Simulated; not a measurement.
**RaS (Fm-3m, relaxed from a CuPt start): other levels of theory at one geometry**

Task: rerun one cell of RaS (Fm-3m, relaxed from a CuPt start) with changes to the functional and spin–orbit coupling, and weigh what each level gives against its time. The start comes from a prototype table, not from a measured structure.

Method: DFT at several levels, plane waves, PAW.

3 further runs of the same task are left out: 3 that didn't finish.

## 1. The system as given

It takes space group Fm-3m (No. 225, cubic). Conventional cell: a = 6.626 Å, b = 6.626 Å, c = 6.626 Å, α = 90.00°, β = 90.00°, γ = 90.00°. Around Ra (site symmetry m-3m) lie 6 S at 3.31 Å. S (site symmetry m-3m) is surrounded by 6 Ra at 3.31 Å.

Coordinates:

```cif
data_structure
_symmetry_space_group_name_H-M 'P 1'
_symmetry_Int_Tables_number 1
_cell_length_a 4.6881
_cell_length_b 4.6881
_cell_length_c 4.6881
_cell_angle_alpha 59.920
_cell_angle_beta 59.920
_cell_angle_gamma 59.920
_cell_volume 72.72
loop_
_atom_site_label
_atom_site_type_symbol
_atom_site_fract_x
_atom_site_fract_y
_atom_site_fract_z
_atom_site_occupancy
Ra1 Ra 0.50000 0.50000 0.50000 1
S1 S 0.00000 0.00000 0.00000 1
```

An earlier run at PBE left this cell at 36.362 Å³/atom and 0.00 GPa (6×6×6 mesh), gap on the mesh 2.44 eV.

Levels to run: PBE+SOC; r²SCAN; PBEsol; LDA. Hardware: 2 threads of AMD EPYC 7R43 (Zen 3), shared host.

## 2. PBE+SOC

input.yaml reads:

```yaml
crystal:
  lattice:
    - [2.3412061728, 1.3516960142, 3.8301322086]
    - [-2.3412061728, 1.3516960142, 3.8301322086]
    - [0.0, -2.7033920281, 3.8301322087]
  atoms:
    - { symbol: Ra, position: [0.5, 0.5, 0.5] }
    - { symbol: S, position: [0.0, 0.0, 0.0] }
basis:
  ecutwfc: 600
  ecutrho_ratio: 5
kpoints:
  mp_grid: { grid: [6, 6, 6] }
hamiltonian:
  xc: pbe
scf:
  occupations: { method: gaussian, width: 0.05 }
output:
  forces: true
  stress: true
  eigenvalues: true
  populations: true
  dos: { projected: true, de: 0.02 }
  write_density: true
  write_potential: true
  elf: true
  volumetric_format: npy
magnetization:
  noncollinear: true
  spin_orbit: true
```

Run with:

```bash
$ dft run input.yaml --threads 2 --pin off --max-ram 3072MiB --backend cpu --events-out ev --progress --plain --runs-dir out
```

Log:

```text
Warning: RAYON_NUM_THREADS=2 ignored (pool sized by the plan → 2); use --threads N
Engine: dft, x86_64-unknown-linux-gnu
Pseudopotentials: kind: paw_fr
Pseudopotential: Ra, paw, valence charge 20, recommended cutoff 540 eV (normal), Ra.paw
Pseudopotential: S, paw_fr, valence charge 6, recommended cutoff 420 eV (normal), S.paw#standard-fr
Functional definition: PBE
  parameter kappa = 0.804
  parameter beta = 0.06672455060314922
  exchange = pbe_x(kappa = kappa, mu = beta*pi^2/3)
  correlation = pbe_c(beta = beta)
non-collinear run that drives no moment, with spin-orbit: no starting moment large enough to seed its density (crystal.atoms[].spin), no starting occupations that ask for one, no magnetisation constraint and no magnetic field, so the semilocal B_xc is pinned to zero
Crystal: 2 atoms, lattice volume = 72.725 Å³
Basis set: ecut = 600 eV, 2421 PW (Γ), exchange–correlation on 90×90×90 points (8 copies of the dense FFT grid, shifted against one another)
Bands: 34, of which v1, the nominal top of the filled ones, is band 26 counted from 1 (25 counted from 0)
Symmetry: 12 space group operations + 12 with time reversal
Magnetic group: BNS 166.98 (UNI 1328), of the structure as read, at distance tolerance 4.2e-5 Å
k-points: 32 of 216
Projection manifold: j_resolved (fully-relativistic pseudo-atomic orbitals)
Non-local potential: Ra, projectors of the file, resolved by j, some branches' replaced by their own, l = 0: 3, l = 1: 6, l = 2: 6, l = 3: 6
Non-local potential: S, projectors of the file, l = 0: 2, l = 1: 4, l = 2: 4
PAW form: soft (Blöchl's): semilocal exchange-correlation on the pseudo side does not see the compensation charge
PAW one-centre angular grid: Ra, 590 points (default); XC on 96 Gauss nodes
PAW one-centre angular grid: S, 110 points (default); XC on 64 Gauss nodes
Initial density: superposition of atomic densities (chi_scale 0.1, normalization cell, long waves kept (reshape's long-wave potential 0.00 eV rms))
Initial wavefunctions: pseudopotential atomic-orbital guess
Functional: x = pbe(κ = 0.804, μ = 0.2195149727645171), c = pbe(β = 0.06672455060314922)
SCF iter   1: F=—  HF=-16269.013341 eV  |F-HF|=—  |Δ(HF+E_count)|=         —  Δρ=2.17e-2  dr2=5.57e-1  dr2_m=0.00e0 (ungated)  ethr=3.10e-3  |M|=0.00e0 ∫|m|=0.00e0 μB  |m|>n=0.0e0 m-floor=0.0e0 τ_xc=0.0e0  β_m=0.30  ⟨swp⟩=10.5  Hψ=3329  notcnv=0  defer=2
preconditioner: auto → none  [insulator: Δε(μ)=1.966 eV  Ē_g=11.558 eV  σ=0.050 eV  W_gap=1.00  n_scr=14 (ndim 8)  ℏωp=16.3 eV  f_vac=0.000  D(μ)=0.00/eV (n_scr^D=0)  ε∞_Penn≈3.0]
SCF iter   2: F=—  HF=-16268.889373 eV  |F-HF|=—  |Δ(HF+E_count)|=   1.24e-1  Δρ=1.31e-2  dr2=1.84e-1  dr2_m=0.00e0 (ungated)  ethr=2.14e-3  |M|=0.00e0 ∫|m|=0.00e0 μB  |m|>n=0.0e0 m-floor=0.0e0 τ_xc=0.0e0  β_m=0.48  ⟨swp⟩=3.0  Hψ=803  notcnv=0  defer=116
SCF iter   3: F=—  HF=-16268.877522 eV  |F-HF|=—  |Δ(HF+E_count)|=   1.19e-2  Δρ=4.25e-3  dr2=1.14e-2  dr2_m=0.00e0 (ungated)  ethr=7.09e-4  |M|=0.00e0 ∫|m|=0.00e0 μB  |m|>n=0.0e0 m-floor=0.0e0 τ_xc=0.0e0  β_m=0.53  ⟨swp⟩=3.0  Hψ=908  notcnv=0  defer=116
SCF iter   4: F=—  HF=-16268.883297 eV  |F-HF|=—  |Δ(HF+E_count)|=   5.78e-3  Δρ=1.07e-3  dr2=9.10e-4  dr2_m=0.00e0 (ungated)  ethr=4.37e-5  |M|=0.00e0 ∫|m|=0.00e0 μB  |m|>n=0.0e0 m-floor=0.0e0 τ_xc=0.0e0  β_m=0.59  ⟨swp⟩=2.2  Hψ=805  notcnv=0  defer=116
SCF iter   5: F=—  HF=-16268.884075 eV  |F-HF|=—  |Δ(HF+E_count)|=   7.78e-4  Δρ=2.65e-4  dr2=2.54e-5  dr2_m=0.00e0 (ungated)  ethr=3.50e-6  |M|=0.00e0 ∫|m|=0.00e0 μB  |m|>n=0.0e0 m-floor=0.0e0 τ_xc=0.0e0  β_m=0.68  ⟨swp⟩=2.0  Hψ=712  notcnv=0  defer=116
SCF iter   6: F=—  HF=-16268.884170 eV  |F-HF|=—  |Δ(HF+E_count)|=   9.57e-5  Δρ=3.49e-5  dr2=9.94e-7  dr2_m=0.00e0 (ungated)  ethr=9.77e-8  |M|=0.00e0 ∫|m|=0.00e0 μB  |m|>n=0.0e0 m-floor=0.0e0 τ_xc=0.0e0  β_m=0.80  ⟨swp⟩=2.4  Hψ=815  notcnv=0  defer=116
SCF iter   7: F=-16268.884171 eV  HF=-16268.884171 eV  |F-HF|=1.92e-8  |Δ(HF+E_count)|=   8.22e-7  Δρ=5.74e-6  dr2=3.77e-8  dr2_m=0.00e0 (ungated)  ethr=3.85e-10  |M|=0.00e0 ∫|m|=0.00e0 μB  |m|>n=0.0e0 m-floor=0.0e0 τ_xc=0.0e0  ⟨swp⟩=17.5  Hψ=5063  notcnv=0
SCF 1 converged in 7 iterations: F = -16268.884171 eV  dr2 = 3.77e-8
  Residual-converged pass: ⟨swp⟩=3.0  Hψ=1184  notcnv=0  max |occ|·‖R‖ = 7.0e-9 eV (tolerance 1.0e-8 eV)  dr2=3.77e-8  dr2_m=0.00e0 (ungated)  dr2_onsite=1.43e-9  max |Δocc| = 5.8e-232
SCF converged after 7 iterations
Magnetization: |M| = 0.0000 μB,  M = (+0.0000, +0.0000, +0.0000) μB
Absolute magnetization: 0.0000 μB (∫|m|)
  site 0: m = (+0.0000, +0.0000, +0.0000) μB, |m| = 0.0000 μB  (R = 1.37 Å)
  site 1: m = (+0.0000, +0.0000, +0.0000) μB, |m| = 0.0000 μB  (R = 1.37 Å)
Free energy (F): -16268.884171 eV
Harris-Foulkes:  -16268.884171 eV  (|F-HF|=1.92e-8)
Internal energy: -16268.884171 eV  (E = F + TS)
E sigma→0 (E₀):  -16268.884171 eV
Fermi energy:    8.147592 eV
--- Per-component energies (eV) ---
  E_band       = -579.061684
  E_kinetic    = 433.392343
  E_local      = -3256.150800  (includes V_loc(G=0)·N_el)
  E_nonlocal   = 518.084209
  E_hartree    = 1220.251753
  E_xc         = -697.703632
  E_vxc        = -284.592746  (∫ρ·V_xc dr)
  E_paw        = -12030.436409  (= ΣΔE_a)
  E_vpaw       = -430.290950  (= ΣTr[D̂ρ^β])
  E_aug_tail   = 0.000224  (compensation charges beyond the density's cutoff)
  E_ewald      = -2456.321859
  E_smearing   = -0.000000  (= −TS)
  E_closure    = -0.000000  (closes the sum)
  Σ components = -16268.884171   (vs F -16268.884171, Δ=0.00e0)
--- Forces (eV/Å), atoms counted from 1 ---
  atom   1  Ra     0.00000000     0.00000000     0.00000000
  atom   2  S     -0.00000000     0.00000000     0.00000000
  max |Σ_I F_I| component: 4.31e-29 eV/Å
--- Stress (GPa, compression-positive) ---
       -0.095685       0.000000       0.000000
       -0.000000      -0.095685      -0.000000
        0.000000      -0.000000      -0.154444
  P = ⅓ Tr σ = -0.1153 GPa (-1.153 kbar)
--- Band table (eV; the first three rows and the last of 32) ---
  k-point 0: bands = ["-58.1541", "-58.1541", "-58.1539", "-58.1539", "-52.6122", "-52.6122", "-52.6075", "-52.6075", "-52.6074", "-52.6074", "-20.9153", "-20.9153", "-6.8719", "-6.8719", "-3.3423", "-3.3423", "-1.2441", "-1.2441", "-1.2431", "-1.2431", "6.6656", "6.6656", "6.9097", "6.9097", "6.9115", "6.9115", "9.7062", "9.7062", "11.0329", "11.0329", "11.0422", "11.0422", "11.2044", "11.2044"]
  k-point 1: bands = ["-58.1541", "-58.1541", "-58.1539", "-58.1539", "-52.6122", "-52.6122", "-52.6075", "-52.6075", "-52.6074", "-52.6074", "-20.9091", "-20.9091", "-6.9137", "-6.9137", "-3.4264", "-3.4264", "-1.2557", "-1.2557", "-1.1190", "-1.1190", "6.1879", "6.1879", "6.5283", "6.5283", "6.6293", "6.6293", "10.6430", "10.6430", "11.0730", "11.0730", "11.4202", "11.4202", "11.5264", "11.5264"]
  k-point 2: bands = ["-58.1541", "-58.1541", "-58.1539", "-58.1539", "-52.6121", "-52.6121", "-52.6075", "-52.6075", "-52.6074", "-52.6074", "-20.8967", "-20.8967", "-6.9971", "-6.9971", "-3.5690", "-3.5690", "-1.2789", "-1.2789", "-0.8940", "-0.8940", "5.3797", "5.3797", "6.1261", "6.1261", "6.1754", "6.1754", "11.3579", "11.3579", "12.4093", "12.4093", "12.4739", "12.4739", "12.5731", "12.5731"]
  k-point 31: bands = ["-58.1541", "-58.1541", "-58.1539", "-58.1539", "-52.6121", "-52.6121", "-52.6075", "-52.6075", "-52.6074", "-52.6074", "-20.8907", "-20.8907", "-7.0380", "-7.0380", "-3.6322", "-3.6322", "-1.2886", "-1.2886", "-0.7854", "-0.7854", "5.0539", "5.0539", "5.9652", "5.9652", "5.9890", "5.9890", "12.2655", "12.2655", "12.4693", "12.4693", "13.5944", "13.5944", "13.7975", "13.7975"]
--- Löwdin populations: 2 sites ---
  site symbol       q [e]
     0     Ra     18.4233
     1      S      7.3296
  spilling = 0.009506 (of n_electrons = 26.000000)
```

Run time: 37 s. Hardware: 2 threads of AMD EPYC 7R43 (Zen 3), shared host; peak memory 1.1 GiB.

This gives: volume 36.362 Å³/atom, pressure -0.12 GPa, gap on the mesh 2.26 eV.

The density of states, summed over windows 1 eV wide (valence-band top at zero):

```csv
from,to,total,S 3p,Ra 7s
-7,-6,0.00,0.00,0.00
-6,-5,0.00,0.00,0.00
-5,-4,0.00,0.00,0.00
-4,-3,0.00,0.00,0.00
-3,-2,0.00,0.00,0.00
-2,-1,1.73,1.38,0.26
-1,0,4.27,3.91,0.04
0,1,0.00,0.00,0.00
1,2,0.00,0.00,0.00
2,3,0.18,0.00,0.00
```

Below -7 eV the file holds 4.0 more states, down to its end at -9 eV.

The maps below are laid out on this run's own conventional cell (a, b, c = 6.626, 6.626, 6.626 Å).

Density in a lattice plane of the grid's cell (edges 6.63 and 6.63 Å, at 0.000 of the third edge), which holds Ra and S.

Values in e/Å³, 12 rows by 12 columns:
```
 1.10  0.89  0.28  0.11  0.40  1.75  6.14  2.17  0.39  0.11  0.28  0.89
 0.41  0.28  0.11  0.05  0.09  0.40  0.65  0.39  0.11  0.05  0.11  0.28
 0.15  0.11  0.05  0.03  0.05  0.11  0.15  0.11  0.05  0.03  0.05  0.11
 0.65  0.40  0.09  0.05  0.11  0.28  0.41  0.28  0.11  0.05  0.11  0.39
 6.14  1.75  0.40  0.11  0.28  0.89  1.10  0.89  0.28  0.11  0.39  2.17
41.38  6.14  0.65  0.15  0.41  1.10 -0.03  1.10  0.41  0.15  0.65  6.14
 6.14  2.17  0.39  0.11  0.28  0.89  1.10  0.89  0.28  0.11  0.40  1.75
 0.65  0.39  0.11  0.05  0.11  0.28  0.41  0.28  0.11  0.05  0.09  0.40
 0.15  0.11  0.05  0.03  0.05  0.11  0.15  0.11  0.05  0.03  0.05  0.11
 0.41  0.28  0.11  0.05  0.11  0.39  0.65  0.40  0.09  0.05  0.11  0.28
 1.10  0.89  0.28  0.11  0.39  2.17  6.14  1.75  0.40  0.11  0.28  0.89
-0.03  1.10  0.41  0.15  0.65  6.14 41.38  6.14  0.65  0.15  0.41  1.10
```
Columns run along the first of these edges and rows up along the second, over one cell in 12 and 12 even steps from the bottom left corner. Atoms in the plane (fractional): Ra at (1.00, 0.50), Ra at (0.50, 0.00), S at (0.00, 0.00), S at (0.50, 0.50).

ELF in the same plane.

Ten even steps from ' ' (0.00) to '@' (0.86):
```
--++@@@@@@++..--##%%++..  ..++%%##--..++@@@@@@++
@@@@@@@@%%==..::**%%%%**++**##%%**::..==%%@@@@@@
@@@@@@%%##--    --**##%%%%%%##**--    --**%%@@@@
****++==--..      ::--======--::      ..--==++**
........          ..............          ......
====--::      ..--==++******++==--..      ::--==
%%%%##**--    --##%%@@@@@@@@@@%%**--    --**##%%
++**%%%%**::..==%%@@@@@@@@@@@@@@%%==..::**%%##**
  ..++%%##--..++@@@@@@++--++@@@@@@++..--##%%++..
    --####--..++@@@@%%..  ..%%@@@@++..--####--  
  ..++%%##--..++@@@@@@++--++@@@@@@++..--##%%++..
++**##%%**::..==%%@@@@@@@@@@@@@@%%==..::**%%%%**
%%%%##**--    --**%%@@@@@@@@@@%%##--    --**##%%
====--::      ..--==++******++==--..      ::--==
........          ..............          ......
****++==--..      ::--======--::      ..--==++**
@@@@@@%%**--    --**##%%%%%%##**--    --##%%@@@@
@@@@@@@@%%==..::**%%##**++**%%%%**::..==%%@@@@@@
--++@@@@@@++..--##%%++..  ..++%%##--..++@@@@@@++
  ..%%@@@@++..--####--      --####--..++@@@@%%..
```
Columns run along the first of these edges and rows up along the second, over one cell in 24 and 20 even steps from the bottom left corner. Atoms in the plane (fractional): Ra at (1.00, 0.50), Ra at (0.50, 0.00), S at (0.00, 0.00), S at (0.50, 0.50).

Both are smooth fields of the valence electrons: close to the nuclei they are not physical.

The highest ELF values outside the cores: 0.87 in the shell around S, 0.8 Å from S.

[end of part 1 of 2]
